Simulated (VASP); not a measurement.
# Al2Cu: relaxation of cell and atoms with PBE

Crystal: Al2Cu.

```
Al Cu
1.0
     3.96208    0.00000    0.00000
    -1.98104    3.43126    0.00000
     0.00000    0.00000    7.77863
Al Cu
4 2
Direct
  0.33333 0.66667 0.41722
  0.66667 0.33333 0.91722
  0.33333 0.66667 0.08278
  0.66667 0.33333 0.58278
  0.00000 0.00000 0.25000
  0.00000 0.00000 0.75000
```

The cell was built by a generator and needn't be a form met in nature.

```json
{"Program": "VASP 6.6.1", "Task": "relaxation of cell and atoms", "Functional": "PBE", "Potentials or basis": "VASP PAW PBE potentials, release 64 (Al, Cu)", "Cutoff": "600 eV", "k mesh": "12 × 12 × 6", "Occupations": "gaussian, width 0.1 eV", "Spin": "no spin polarisation", "Dipole correction": "no", "Further INCAR settings": "ALGO = Fast; EDIFF = 1e-06; IBRION = 2; EDIFFG = -0.01; NSW = 100; ISIF = 3"}
```

```
Relaxed volume                         : 14.77 Å³/atom
Relaxed cell                           : a = 2.898 Å, b = 2.898 Å, c = 12.189 Å, α = 90.00°, β = 90.00°, γ = 120.00°
Space group after relaxing (to 0.05 Å) : P6_3/mmc (No. 194)
Energy gained by relaxing              : 360.8 meV/atom
Ionic steps                            : 53
Pressure after relaxing                : 0.0 GPa
Largest force after relaxing           : 0.008 eV/Å
Band gap on the k mesh                 : none (metal or under the smearing width)
```

Forces in eV/Å, atoms in the order of the input:
```
Al   0.000  0.000  0.008
Al   0.000  0.000  0.008
Al   0.000  0.000 -0.008
Al   0.000  0.000 -0.008
Cu   0.000  0.000  0.000
Cu   0.000  0.000  0.000
```

The path:
```
step  energy change (eV)  largest force (eV/Å)  pressure (GPa)  volume (Å³)
   1              0.0000                0.1329            0.15       105.75
   3             -0.0045                0.0047           -0.01       106.25
   5             -0.0070                0.0120           -0.29       106.42
   7             -0.0101                0.0202           -0.24       106.68
   9             -0.0367                0.0826           -0.91       107.48
  11             -0.2849                0.9177           -1.24       106.95
  13             -0.1342                1.4049            0.29       106.46
  15              0.2043                2.4030            4.80       103.16
  17             -0.0966                1.5393            0.92       106.22
  19             -0.0981                1.5430            0.77       106.29
  21             -0.1012                1.5621            0.62       106.54
  23             -0.1092                1.5509            0.61       106.55
  25             -0.1442                1.5040            0.34       106.61
  27             -0.2740                1.3263           -0.52       106.85
  29             -0.6547                0.7283           -4.26       107.79
  31             -1.0068                0.1043           -7.20       106.87
  33              1.1613                1.7678            7.74        88.80
  35             -1.4844                1.2795           -0.26        93.56
  37             -1.8329                1.0894            5.21        83.58
  39             -2.0684                0.6183            0.33        87.93
  41             -2.1068                0.1249           -4.21        91.74
  43             -2.1556                0.1959           -0.78        88.97
  45             -2.1635                0.0335            0.43        88.09
  47             -2.1644                0.0351           -0.32        88.97
  49             -2.1648                0.0068           -0.02        88.60
  51             -2.1649                0.0108           -0.07        88.65
  53             -2.1650                0.0078            0.03        88.63
```

Final structure:
```
Al Cu
1.0
     2.89757    0.00000    0.00000
    -1.44878    2.50937    0.00000
     0.00000    0.00000   12.18918
Al Cu
4 2
Cartesian
  0.0000 1.6729 4.9783
  1.4488 0.8365 11.0729
  0.0000 1.6729 1.1163
  1.4488 0.8365 7.2109
  0.0000 0.0000 3.0473
  0.0000 0.0000 9.1419
```

Levels at points of the mesh, in eV from the Fermi level:
| k point | band 15 | band 16 | band 17 | band 18 | band 19 | band 20 |
| --- | --- | --- | --- | --- | --- | --- |
| (0.00, 0.00, 0.00) | -3.26 | -2.53 | -0.06 | 4.46 | 6.18 | 10.78 |
| (0.50, 0.00, 0.00) | -2.57 | -1.72 | -1.42 | -0.91 | 0.68 | 0.73 |
| (0.00, 0.00, 0.50) | -3.26 | -3.26 | 1.91 | 1.91 | 9.05 | 9.05 |
| (0.50, 0.00, 0.50) | -2.01 | -2.01 | -1.43 | -1.43 | 1.65 | 1.65 |

Run time: 66 min on 1 thread of Intel(R) Xeon(R) 6975P-C (Granite Rapids), on a shared host, peak memory 0.42 GiB.

Caveat: the volume moved by over 15 % at a fixed basis, so the end points are rough.
